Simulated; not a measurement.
The calculation used an electronic-structure code, DFT PBE, scalar-relativistic, plane waves, PAW. All cells share a 420 eV cutoff and Γ-centred k meshes spaced about 0.3 Å⁻¹ or finer (0.25 for metals, 2π included). No spin polarisation.

Temperature and zero-point effects are left out.

Compare these two cells of BeAl4Tl2, each relaxed at this level.

A.

Space group P2/m (No. 10). a = 5.462 Å, b = 3.971 Å, c = 6.793 Å, α = 90.00°, β = 92.78°, γ = 90.00°
| atom | site | symmetry | x | y | z |
| --- | --- | --- | --- | --- | --- |
| Be | 1c | 2/m | 0.0000 | 0.0000 | 0.5000 |
| Al | 2n | m | 0.2390 | 0.5000 | 0.4119 |
| Al | 2m | m | 0.6081 | 0.0000 | 0.3201 |
| Tl | 1a | 2/m | 0.0000 | 0.0000 | 0.0000 |
| Tl | 1e | 2/m | 0.5000 | 0.5000 | 0.0000 |

B.

Space group P6/mmm (No. 191). a = 4.524 Å, b = 4.524 Å, c = 10.146 Å, α = 90.00°, β = 90.00°, γ = 120.00°
| atom | site | symmetry | x | y | z |
| --- | --- | --- | --- | --- | --- |
| Be | 1a | 6/mmm | 0.0000 | 0.0000 | 0.0000 |
| Al | 4h | 3m. | 0.3333 | 0.6667 | 0.1306 |
| Tl | 2e | 6mm | 0.0000 | 0.0000 | 0.6842 |

Question: Which is lower in energy, and by how much?

Answer: A is lower, by 77 meV/atom. A has space group P2/m (No. 10), 21.0 Å³/atom and no gap on its mesh; B has space group P6/mmm (No. 191), 25.7 Å³/atom and no gap. Counting all near atoms (those within 1.25 times the shortest distance at each site; a plus sign parts nearer from farther groups; a slash parts the counts of unlike sites), A has Be 6, Al 1+7/2+6, Tl 10/14 and B has Be 14, Al 4+6, Tl 7+1. The denser one is the lower, and pressure would at first widen the difference. Even the lower one lies +0.28 eV/atom against the reference forms of the elements (uncorrected), so neither is stable at this level. Both come from trial cells of a structure search.

Spin–orbit coupling, which can matter for Tl, is left out. Cells relaxed within their symmetry can be saddle points.

Of two of the runs behind this (PBE cell relaxation; inputs of 7 atoms), the shorter took 2.4 min of wall time and the longer 6 min, on 1 to 4 threads of AMD EPYC 7571. Launch command of the longer: `dft run input.yaml --threads 1 --pin off --max-ram 2560MiB --backend cpu --events-out ev --progress --plain --runs-dir out`. The hosts were shared, and the program was a development build.
